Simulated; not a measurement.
All numbers below come from DFT PBE, scalar-relativistic, plane waves, PAW. Settings: cutoff 420 eV, Γ-centred meshes spaced at most about 0.3 Å⁻¹ (2π included), Gaussian smearing. No spin polarisation.

Temperature and zero-point effects are left out.

Two forms of Cd₃SeS₂ were relaxed alike.

A.

```
CELL_PARAMETERS angstrom
4.25230 0.00000 0.00000
-2.12615 3.68260 0.00000
0.00000 0.00000 10.42849
ATOMIC_POSITIONS crystal
Cd 0.00000 0.00000 0.99097
Cd 0.33333 0.66667 0.66659
Cd 0.66667 0.33333 0.34292
Se 0.00000 0.00000 0.24786
S 0.33333 0.66667 0.91300
S 0.66667 0.33333 0.58866
```

B.

```
CELL_PARAMETERS angstrom
4.25702 0.00000 0.00000
-2.12851 3.68669 0.00000
0.00000 0.00000 20.82312
ATOMIC_POSITIONS crystal
Cd 0.66667 0.33333 0.99979
Cd 0.66667 0.33333 0.33800
Cd 0.66667 0.33333 0.66179
Cd 0.33333 0.66667 0.16179
Cd 0.33333 0.66667 0.49978
Cd 0.33333 0.66667 0.83800
Se 0.66667 0.33333 0.79076
Se 0.33333 0.66667 0.29076
S 0.66667 0.33333 0.12336
S 0.66667 0.33333 0.46130
S 0.33333 0.66667 0.62336
S 0.33333 0.66667 0.96130
```

**Question.** Which is lower in energy, and by how much?

**Answer.** They are level within the accuracy (under 1 meV/atom apart). A has Se and S ordered on zinc blende sites, space group P3m1 (No. 156), 27.2 Å³/atom and a gap of 0.66 eV on its mesh; B has Se and S ordered on wurtzite sites, space group P6_3mc (No. 186), 27.2 Å³/atom and a gap of 0.73 eV. In A, Cd on its first site is surrounded by 3 S at 2.59 Å and 1 Se at 2.68 Å; Se has 4 Cd at 2.65–2.68 Å; S on its first site is surrounded by 4 Cd at 2.57–2.59 Å; 3 more sites not described. In B, Cd on its first site is surrounded by 4 S at 2.57–2.59 Å; Se has 4 Cd at 2.65–2.69 Å; S on its first site has 4 Cd at 2.57–2.58 Å; 3 more sites not described. Both come from invented guesses. Shaken at random and relaxed again, B came back.

Kohn–Sham gaps at this level usually fall short of measured ones. Cells without such a test can be saddle points.
